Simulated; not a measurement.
# CdSe: computed properties

All numbers below come from DFT PBE, scalar-relativistic, plane waves, PAW.

Settings: cutoff 420 eV, Γ-centred mesh 12×12×4 on the computed 6-atom cell, Gaussian smearing of 0.10 eV; no spin polarisation.

The structure is relaxed at this level of theory with its symmetry kept, and needn't be the ground state of this composition.

```
Cd Se
1.0
     4.28912    0.00000    0.00000
    -2.14456    3.71449    0.00000
     0.00000    0.00000    9.93838
Cd Se
3 3
Cartesian
  -1.0723 1.8572 3.3128
  2.1446 0.0000 0.0000
  1.0723 1.8572 6.6256
  1.0723 1.8572 1.6564
  -1.0723 1.8572 8.2820
  2.1446 0.0000 4.9692
```

```json
{
 "Space group": "P6_422 (No. 181)",
 "Volume per atom": "178.1 bohr³",
 "Formation energy from the elements' standard states (uncorrected)": "-0.525 eV/atom",
 "Kohn–Sham band gap": "zero, with almost no states at the Fermi level",
 "Density of states at the Fermi level": "0.0 states/eV per cell",
 "Orbital (Löwdin) character within 0.5 eV of the Fermi level": "Se 4p 91 %",
 "Bader charge by site (e)": "Cd (3 in the cell) 0.73, Se (3 in the cell) -0.73"
}
```

The cell was found from a structure generator's guess, not taken from experiment. Löwdin shares on free-atom orbitals overweight diffuse shells.

Wall-clock times with 6 atoms in the input, where recorded: PBE cell relaxation, 3 min; PBE single point, 4.6 min. They ran on one thread of Arm Neoverse V1. Launch command: `dft run input.yaml --threads 1 --pin off --max-ram 2560MiB --backend cpu --events-out ev --progress --plain --runs-dir out`. Each time covers all that its run computed. The hosts were shared, so the times are rough. The program was a development build.
